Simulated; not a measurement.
An input:

```yaml
crystal:
  lattice:
    - [0.0, 2.4412811849, 2.4412811849]
    - [2.4412811849, 0.0, 2.4412811849]
    - [2.4412811849, 2.4412811849, 0.0]
  atoms:
    - { symbol: Lu, position: [0.0, 0.0, 0.0] }
hamiltonian:
  xc: pbe
  pseudopotentials:
    kind: paw
    paw:
      Lu: "pseudopotentials/Lu.paw"
basis:
  ecutwfc: 420
  fft_grid_basis: typed
kpoints:
  mp_grid: { grid: [18, 18, 18], shift: [0, 0, 0] }
magnetization:
  spin_polarized: false
scf:
  occupations: { method: fermi_dirac, width: 0.1 }
```

and its output:

```
Engine: dft, x86_64-unknown-linux-gnu
Pseudopotentials: kind: paw
Pseudopotential: Lu, paw, valence charge 25, recommended cutoff 420 eV (normal) 
Functional definition: PBE
  parameter kappa = 0.804
  parameter beta = 0.06672455060314922
  exchange = pbe_x(kappa = kappa, mu = beta*pi^2/3)
  correlation = pbe_c(beta = beta)
Crystal: 1 atoms, lattice volume = 29.099 Å³
Basis set: ecut = 420 eV, 537 PW (Γ)
Bands: 17, of which v1, the nominal top of the filled ones, is band 13 counted from 1 (12 counted from 0)
Symmetry: 48 space group operations
Space group: Fm-3m (ITA 225), of the structure as read, at distance tolerance 3.1e-5 Å
k-points: 195 of 5832
Non-local potential: Lu, projectors of the file, l = 0: 3, l = 1: 2, l = 2: 2, l = 3: 3
PAW form: soft (Blöchl's): semilocal exchange-correlation on the pseudo side does not see the compensation charge
PAW one-centre angular grid: Lu, 590 points (default); XC on 64 Gauss nodes
Initial density: superposition of atomic densities (neutral atoms: chi_scale 0, normalization atom), corrected by the library's trained network
Initial wavefunctions: pseudopotential atomic-orbital guess
Functional: x = pbe(κ = 0.804, μ = 0.2195149727645171), c = pbe(β = 0.06672455060314922)
SCF iter   1: F=—  HF=-14732.412139 eV  |F-HF|=—  |Δ(HF+E_count)|=         —  Δρ=1.17e-3  dr2=1.76e-4  ethr=1.77e-3  ⟨swp⟩=5.1  Hψ=18314  notcnv=0
SCF iter   2: F=—  HF=-14732.409634 eV  |F-HF|=—  |Δ(HF+E_count)|=   2.50e-3  Δρ=1.57e-3  dr2=3.69e-4  ethr=7.05e-7  ⟨swp⟩=4.4  Hψ=11813  notcnv=0
SCF iter   3: F=—  HF=-14732.408906 eV  |F-HF|=—  |Δ(HF+E_count)|=   7.29e-4  Δρ=6.14e-4  dr2=5.18e-5  ethr=7.05e-7  ⟨swp⟩=3.1  Hψ=6987  notcnv=0
SCF iter   4: F=—  HF=-14732.408805 eV  |F-HF|=—  |Δ(HF+E_count)|=   1.01e-4  Δρ=1.85e-4  dr2=1.03e-5  ethr=2.07e-7  ⟨swp⟩=3.1  Hψ=7540  notcnv=0
SCF iter   5: F=—  HF=-14732.408802 eV  |F-HF|=—  |Δ(HF+E_count)|=   3.12e-6  Δρ=3.68e-5  dr2=3.94e-7  ethr=4.13e-8  ⟨swp⟩=2.8  Hψ=5859  notcnv=0
SCF iter   6: F=—  HF=-14732.408802 eV  |F-HF|=—  |Δ(HF+E_count)|=   1.10e-8  Δρ=9.14e-6  dr2=1.29e-8  ethr=4.00e-10  ⟨swp⟩=4.3  Hψ=11424  notcnv=0
SCF iter   7: F=—  HF=-14732.408802 eV  |F-HF|=—  |Δ(HF+E_count)|=   1.68e-7  Δρ=3.95e-6  dr2=2.27e-9  ethr=5.17e-11  ⟨swp⟩=4.1  Hψ=11140  notcnv=0
SCF iter   8: F=-14732.408801 eV  HF=-14732.408801 eV  |F-HF|=7.09e-10  |Δ(HF+E_count)|=   6.44e-8  Δρ=6.80e-7  dr2=8.94e-11  ethr=9.09e-12  ⟨swp⟩=4.9  Hψ=12382  notcnv=0
SCF 1 converged in 8 iterations: F = -14732.408801 eV  dr2 = 8.94e-11
SCF converged after 8 iterations
Free energy (F): -14732.408801 eV
Harris-Foulkes:  -14732.408801 eV  (|F-HF|=7.09e-10)
Internal energy: -14732.357908 eV  (E = F + TS)
E sigma→0 (E₀):  -14732.383355 eV
Entropy (-TS):   -0.050893 eV (-50.893 meV/atom)
Fermi energy:    13.787997 eV
--- Per-component energies (eV) ---
  E_band       = -2.998820
  E_kinetic    = 417.961898
  E_local      = -6726.628062  (includes V_loc(G=0)·N_el)
  E_nonlocal   = 576.633565
  E_hartree    = 2817.265446
  E_xc         = -217.732812
  E_vxc        = -257.681086  (∫ρ·V_xc dr)
  E_paw        = -7374.336661  (= ΣΔE_a)
  E_vpaw       = 352.183697  (= ΣTr[D̂ρ^β])
  E_aug_tail   = 0.000036  (compensation charges beyond the density's cutoff)
  E_ewald      = -4225.521319
  E_smearing   = -0.050893  (= −TS)
  E_closure    = -0.000000  (closes the sum)
  Σ components = -14732.408801   (vs F -14732.408801, Δ=0.00e0)
```

Time and hardware: the run behind this needed 9.1 s (wall time) on one thread (processor not recorded). The program was a development build.
